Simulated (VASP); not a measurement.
# InP, GW0, energies updated in G on PBE: which settings are enough?

InP, F-43m (no. 216), 2 atoms in the cell. PBE, GW; PAW potentials In_d_GW, P_GW (PBE set). VASP 6.6.1.

Wanted: quasiparticle gap at the zone centre within 0.1 eV; correction of the gap between the band edges on the mesh within 0.1 eV.

GW scheme: evGW0; Orbital cutoff (eV): 350; Frequency points: 96.

Correction of the gap between the band edges on the mesh: the quasiparticle gap less the starting one, each between the band edges on the mesh, wherever they lie.

POSCAR:
```
InP
1.0
    0.0000000000      2.9305000000      2.9305000000
    2.9305000000      0.0000000000      2.9305000000
    2.9305000000      2.9305000000      0.0000000000
In P
1 1
Direct
    0.0000000000      0.0000000000      0.0000000000
    0.7500000000      0.7500000000      0.7500000000
```

The series start from Iterations: 4; Levels updated: filled + 8; Response cutoff (eV): 130; Band count (at most all that the basis holds): filled + 0.8 x plane waves under ENCUTGW; k mesh: 2 2 2. Each series keeps the choices made before it, and each single choice may use up half of a tolerance. Times cover all steps of a run.

## Iterations

| Iterations | Quasiparticle gap at the zone centre (eV) | Correction of the gap between the band edges on the mesh (eV) | Time (s) |
|---|---|---|---|
| 1 | 1.16 | 0.56 | 9.4 |
| 2 | 1.24 | 0.63 | 12 |
| 3 | 1.25 | 0.64 | 14 |
| 4 | 1.25 | 0.64 | 17 |
| 6 (reference) | 1.25 | 0.64 | 22 |

Chosen: 2, the loosest value from which every tighter one stays within half of the tolerance.

## Levels updated

| Levels updated | Quasiparticle gap at the zone centre (eV) | Correction of the gap between the band edges on the mesh (eV) | Time (s) |
|---|---|---|---|
| filled + 2 | 1.24 | 0.64 | 11 |
| filled + 4 | 1.24 | 0.63 | 11 |
| filled + 8 | 1.24 | 0.63 | 12 |
| filled + 16 | 1.24 | 0.63 | 13 |
| filled + 32 (reference) | 1.21 | 0.60 | 15 |

Chosen: filled + 2.

## Response cutoff (eV)

| Response cutoff (eV) | Quasiparticle gap at the zone centre (eV) | Correction of the gap between the band edges on the mesh (eV) | Time (s) |
|---|---|---|---|
| 50 | 1.24 | 0.64 | 7.2 |
| 100 | 1.24 | 0.64 | 8.9 |
| 130 | 1.24 | 0.64 | 11 |
| 150 | 1.21 | 0.61 | 12 |
| 200 (reference) | 1.21 | 0.61 | 20 |

Chosen: 50.

## Band count (at most all that the basis holds)

| Band count (at most all that the basis holds) | Quasiparticle gap at the zone centre (eV) | Correction of the gap between the band edges on the mesh (eV) | Time (s) |
|---|---|---|---|
| filled + 0.15 x plane waves under ENCUTGW | 1.52 | 0.92 | 6.6 |
| filled + 0.4 x plane waves under ENCUTGW | 1.32 | 0.72 | 6.8 |
| filled + 0.8 x plane waves under ENCUTGW | 1.24 | 0.64 | 7.2 |
| filled + 1.5 x plane waves under ENCUTGW | 1.17 | 0.56 | 7.4 |
| filled + 2.0 x plane waves under ENCUTGW (reference) | 1.16 | 0.55 | 7.7 |

Chosen: filled + 1.5 x plane waves under ENCUTGW.

## k mesh

| k mesh | Quasiparticle gap at the zone centre (eV) | Correction of the gap between the band edges on the mesh (eV) | Time (s) |
|---|---|---|---|
| 2 2 2 | 1.17 | 0.56 | 7.4 |
| 4 4 4 (reference) | 1.26 | 0.57 | 35 |

Chosen: 4 4 4; the next looser run is off by more than half of the tolerance, so convergence isn't shown beyond this value.

Also changed on the way: bands in all (NBANDS): 68.

A joint check of all choices isn't shown.

## The input

INCAR.step1:
```
PREC = Accurate
ENCUT = 350
ISMEAR = 0
SIGMA = 0.05
LASPH = T
LREAL = F
GGA = PE
ALGO = Normal
EDIFF = 1E-8
NELM = 150
LWAVE = T
LCHARG = F
```

INCAR.step2, as INCAR.step1 but for:
```
- ALGO = Normal
- NELM = 150
+ ALGO = Exact
+ NELM = 1
+ ISTART = 1
+ NBANDS = 68
+ LOPTICS = T
```

INCAR.step3:
```
PREC = Accurate
ENCUT = 350
ISMEAR = 0
SIGMA = 0.05
LASPH = T
LREAL = F
GGA = PE
ALGO = EVGW0
NBANDS = 68
NBANDSGW = 11
ENCUTGW = 50
NOMEGA = 96
PRECFOCK = Fast
ISTART = 1
LWAVE = F
LCHARG = F
NELMGW = 2
OMEGAMAX = 20
```

KPOINTS:
```
Automatic mesh
0
Gamma
  4 4 4
  0 0 0
```

Commands (each step's output is kept before the next begins):
```
cat potpaw_PBE.64/In_d_GW/POTCAR potpaw_PBE.64/P_GW/POTCAR > POTCAR
cp INCAR.step1 INCAR
mpirun -np 4 vasp_std > vasp.out
cp INCAR.step2 INCAR
mpirun -np 4 vasp_std > vasp.out
cp INCAR.step3 INCAR
mpirun -np 4 vasp_std > vasp.out
```

Limits: spin-orbit coupling is left out, which changes the gap somewhat with In; the gap still moves in the last iteration.

The chosen input took VASP 6.6.1 35 s on 4 cores (AMD EPYC 9R45 (Zen 5)), a shared host.
